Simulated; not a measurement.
## Co, bcc: geometry optimisation

Computed with an electronic-structure code, DFT, PBE, plane waves (420 eV) with PAW, scalar-relativistic.

k-point mesh 11×11×11, Fermi-Dirac smearing 0.05 eV, starting moments 1.70, -1.70 μB. Cell and atoms relax.

Starting structure:

```yaml
crystal:
  lattice:
    - [2.8082743434, 0.0, 0.0]
    - [0.0, 2.8082743434, 0.0]
    - [0.0, 0.0, 2.8082743434]
  atoms:
    - { symbol: Co, position: [0.0, 0.0, 0.0], spin: 1.7 }
    - { symbol: Co, position: [0.5, 0.5, 0.5], spin: -1.7 }
hamiltonian:
  xc: pbe
  pseudopotentials:
    kind: paw
    paw:
      Co: "pseudopotentials/Co.paw"
basis:
  ecutwfc: 420
  fft_grid_basis: typed
kpoints:
  mp_grid: { grid: [11, 11, 11], shift: [0, 0, 0] }
magnetization:
  spin_polarized: true
scf:
  occupations: { method: fermi_dirac, width: 0.05 }
relax:
  max_steps: 60
  f_tol: 0.01
  cell: {}
```

Q: The pressure at the start is -7.4 GPa. By how much does the volume change?

A: From 11.07 to 10.67 Å³ per atom, -3.6 %. The final cell has a = 2.774 Å.

Q: How much energy does the relaxation gain?

A: 9.7 meV per atom.

Path of the relaxation (the plane waves are chosen anew near the end, which can shift the energy a little):

| step | E − E(final) (meV/atom) | V (Å³/atom) | P (GPa) | max force (eV/Å) |
| --- | --- | --- | --- | --- |
| 0 | 9.69 | 11.074 | -7.38 | 0.000 |
| 1 | 1.90 | 10.853 | -3.55 | 0.000 |
| 2 | -0.35 | 10.656 | 0.29 | 0.000 |
| 3 | -0.35 | 10.670 | 0.00 | 0.000 |
| 4 | 0.00 | 10.670 | -0.02 | 0.000 |

Q: Which magnetic state does it end in?

A: antiferromagnetic, largest moment 0.79 μB in the atomic sphere; moments 0.79, -0.79 μB.

The PBE relaxation behind this (2 atoms in its input) took 27 s on one thread (processor not recorded). The program was a development build.
